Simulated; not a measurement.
Input

```yaml
crystal:
  lattice:
    - [2.45959176, 0.0, 0.0]
    - [-1.22979588, 2.1300689471, 0.0]
    - [0.0, 0.0, 4.4620870042]
  atoms:
    - { symbol: Cr, position: [0.3333333333, 0.6666666667, 0.25] }
    - { symbol: Cr, position: [0.6666666667, 0.3333333333, 0.75] }
hamiltonian:
  xc: r2scan
  pseudopotentials:
    kind: paw
    paw:
      Cr: "pseudopotentials/Cr.paw"
basis:
  ecutwfc: 500
  fft_grid_basis: typed
kpoints:
  mp_grid: { grid: [16, 16, 8], shift: [0, 0, 0] }
magnetization:
  spin_polarized: false
scf:
  occupations: { method: fermi_dirac, width: 0.1 }
  lower_state_search: "off"
output:
  stress: true
```

and its output:

```
Engine: dft, x86_64-unknown-linux-gnu
Pseudopotentials: kind: paw
Pseudopotential: Cr, paw, valence charge 14, recommended cutoff 500 eV (meta_gga) 
Functional definition: r2SCAN
  parameter k0 = 0.174
  parameter k1 = 0.065
  parameter a1 = 4.9479
  exchange = r2scan_x(k0 = k0, k1 = k1, a1 = a1)
  correlation = r2scan_c
Crystal: 2 atoms, lattice volume = 23.377 Å³
Basis set: ecut = 500 eV, 599 PW (Γ), exchange–correlation on 72×72×144 points (64 copies of the dense FFT grid, shifted against one another)
Bands: 18, of which v1, the nominal top of the filled ones, is band 14 counted from 1 (13 counted from 0)
Symmetry: 24 space group operations
Space group: P63/mmc (ITA 194), of the structure as read, at distance tolerance 2.9e-5 Å
k-points: 150 of 2048
Non-local potential: Cr, projectors of the file, l = 0: 3, l = 1: 2, l = 2: 3, l = 3: 1
PAW form: soft (Blöchl's): semilocal exchange-correlation on the pseudo side does not see the compensation charge
PAW frozen core: Cr, regenerated for the run's functional (the file was generated under x = pbe(κ = 0.804, μ = 0.2195149727645171), c = pbe(β = 0.06672455060314922))
PAW one-centre angular grid: Cr, 590 points (default); XC on 160 Gauss nodes
Initial density: superposition of atomic densities (neutral atoms: chi_scale 0, normalization atom), corrected by the library's trained network
Initial wavefunctions: pseudopotential atomic-orbital guess
Functional: x = r2scan, c = r2scan; τ floored in thin density (d = 2e-4 eV/Å³)
SCF iter   1: F=-6763.989073 eV  HF=-6764.002849 eV  |F-HF|=1.38e-2  |Δ(HF+E_count)|=         —  Δρ=1.21e-2  dr2=1.86e-2  dr2_τ=1.76e-2  ethr=1.77e-3  ⟨swp⟩=3.9  Hψ=10337  notcnv=0
SCF iter   2: F=-6764.004223 eV  HF=-6764.002462 eV  |F-HF|=1.76e-3  |Δ(HF+E_count)|=   3.87e-4  Δρ=5.51e-3  dr2=2.07e-3  dr2_τ=5.02e-4  ethr=6.63e-5  ⟨swp⟩=2.6  Hψ=6834  notcnv=0
SCF iter   3: F=-6764.004541 eV  HF=-6764.003967 eV  |F-HF|=5.74e-4  |Δ(HF+E_count)|=   1.50e-3  Δρ=2.89e-3  dr2=4.34e-4  dr2_τ=1.13e-4  ethr=7.40e-6  ⟨swp⟩=2.3  Hψ=4020  notcnv=0
SCF iter   4: F=-6764.004662 eV  HF=-6764.004668 eV  |F-HF|=5.44e-6  |Δ(HF+E_count)|=   7.01e-4  Δρ=4.01e-4  dr2=1.48e-5  dr2_τ=2.45e-6  ethr=1.55e-6  ⟨swp⟩=2.9  Hψ=5537  notcnv=0
SCF iter   5: F=-6764.004669 eV  HF=-6764.004669 eV  |F-HF|=1.98e-7  |Δ(HF+E_count)|=   1.50e-6  Δρ=6.44e-5  dr2=3.47e-7  dr2_τ=8.43e-8  ethr=5.30e-8  ⟨swp⟩=2.0  Hψ=3636  notcnv=0
SCF iter   6: F=-6764.004669 eV  HF=-6764.004669 eV  |F-HF|=4.84e-9  |Δ(HF+E_count)|=   2.63e-7  Δρ=1.31e-5  dr2=1.93e-8  dr2_τ=1.23e-9  ethr=3.57e-10  ⟨swp⟩=4.0  Hψ=8592  notcnv=0
SCF 1 converged in 6 iterations: F = -6764.004669 eV  dr2 = 1.93e-8
SCF converged after 6 iterations
Free energy (F): -6764.004669 eV
Harris-Foulkes:  -6764.004669 eV  (|F-HF|=4.84e-9)
Internal energy: -6763.918750 eV  (E = F + TS)
E sigma→0 (E₀):  -6763.961710 eV
Entropy (-TS):   -0.085919 eV (-42.959 meV/atom)
Fermi energy:    18.963371 eV
--- Per-component energies (eV) ---
  E_band       = -327.400954
  E_kinetic    = 688.129347
  E_local      = -2383.716853  (includes V_loc(G=0)·N_el)
  E_nonlocal   = 158.551292
  E_hartree    = 1040.129508
  E_xc         = -275.754307
  E_vxc        = -401.393693  (∫ρ·V_xc dr)
  E_paw        = -2405.062371  (= ΣΔE_a)
  E_vpaw       = -494.630822  (= ΣTr[D̂ρ^β])
  E_aug_tail   = 0.000482  (compensation charges beyond the density's cutoff)
  E_vtau       = 25.391830  (kinetic-family band-sum trace: ∫τ·v_τ [+ j·A + Jᵃ·Aᵃ] dr)
  E_ewald      = -3585.651193
  E_core_change = -0.544655  (= ΣΔE_core)
  E_smearing   = -0.085919  (= −TS)
  E_closure    = 0.000000  (closes the sum)
  Σ components = -6764.004669   (vs F -6764.004669, Δ=0.00e0)
--- Stress (GPa, compression-positive) ---
        0.020438       0.000000       0.000000
        0.000000       0.020438       0.000000
        0.000000       0.000000       0.167023
  P = ⅓ Tr σ = 0.0693 GPa (0.693 kbar)
```

Launched by

```sh
dft run input.yaml --threads 1 --pin off --max-ram 3584MiB --backend cpu --events-out ev --progress --plain --runs-dir out
```

On 1 thread of Intel(R) Xeon(R) Platinum 8259CL CPU @ 2.50GHz (Skylake/Cascade Lake) (shared host) this took about 10 s of wall time and 10 s of CPU time.
